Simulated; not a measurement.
Method: DFT PBE, scalar-relativistic, plane waves, PAW. All cells share a 420 eV cutoff and Γ-centred k meshes spaced about 0.3 Å⁻¹ or finer (0.25 for metals, 2π included). No spin polarisation in the final relaxations.

Temperature and zero-point effects are left out. All come from trial cells, and lower structures may exist.

Question: Which of these relaxed structures of Sc₅Mo is the lowest in energy?
A.

```
CELL_PARAMETERS angstrom
5.55840 0.00000 0.00000
-2.77920 4.81372 0.00000
0.00000 0.00000 4.94672
ATOMIC_POSITIONS crystal
Sc 0.00000 0.68682 0.00000
Sc 0.68682 0.00000 0.00000
Sc 0.31318 0.31318 0.00000
Sc 0.66667 0.33333 0.50000
Sc 0.33333 0.66667 0.50000
Mo 0.00000 0.00000 0.50000
```

B.

```
CELL_PARAMETERS angstrom
3.34914 0.00000 0.00000
0.00000 3.34914 0.00000
0.00000 0.00000 12.17213
ATOMIC_POSITIONS crystal
Sc 0.50000 0.50000 0.32104
Sc 0.50000 0.50000 0.67896
Sc 0.00000 0.00000 0.12814
Sc 0.00000 0.00000 0.87186
Sc 0.00000 0.00000 0.50000
Mo 0.50000 0.50000 0.00000
```

C.

```
CELL_PARAMETERS angstrom
3.20737 0.00000 0.00000
-1.60368 2.77766 0.00000
0.00000 0.00000 15.17799
ATOMIC_POSITIONS crystal
Sc 0.66667 0.33333 0.85362
Sc 0.00000 0.00000 0.67246
Sc 0.66667 0.33333 0.50000
Sc 0.00000 0.00000 0.32754
Sc 0.66667 0.33333 0.14638
Mo 0.00000 0.00000 0.00000
```

D.

```
CELL_PARAMETERS angstrom
3.23740 0.00000 0.00000
0.00000 3.23740 0.00000
0.00000 0.00000 26.19569
ATOMIC_POSITIONS crystal
Sc 0.00000 0.50000 0.09453
Sc 0.50000 0.00000 0.19008
Sc 0.50000 0.00000 0.90547
Sc 0.00000 0.50000 0.80992
Sc 0.50000 0.00000 0.72295
Sc 0.00000 0.50000 0.63367
Sc 0.50000 0.00000 0.54445
Sc 0.00000 0.50000 0.27705
Sc 0.50000 0.00000 0.36633
Sc 0.00000 0.50000 0.45555
Mo 0.50000 0.00000 0.02648
Mo 0.00000 0.50000 0.97352
```

Answer: D. It has space group P4/nmm (No. 129); the next, A, with Sc and Mo ordered on hcp sites, space group P-62m (No. 189), lies 56 meV/atom higher. Counting all near atoms (those within 1.25 times the shortest distance at each site; a slash parts the counts of unlike sites), the lowest has Sc 12/13, Mo 13 and the next has Sc 12, Mo 12. Even the lowest lies +0.04 eV/atom against the elements.

A magnetic state wasn't ruled out in cells without spin, among them P-6m2. With atoms moved at random, P4/nmm came back. Without a clear test, and held by symmetry: P-62m, P4/mmm and P-6m2.

Some structure types and database cells were kept out of the candidates from the start, so a known form may be missing.

Time and hardware: 8 of the runs behind this (PBE cell relaxation; inputs of 6 to 12 atoms) took 47 s to 11 min of wall time each (median 2.5 min), on one thread of Intel Xeon at 2.5 GHz (Skylake/Cascade Lake). Launch command: `dft run input.yaml --threads 1 --pin off --max-ram 2560MiB --backend cpu --events-out ev --progress --plain --runs-dir out`. The hosts were shared with other jobs. The program was a development build.
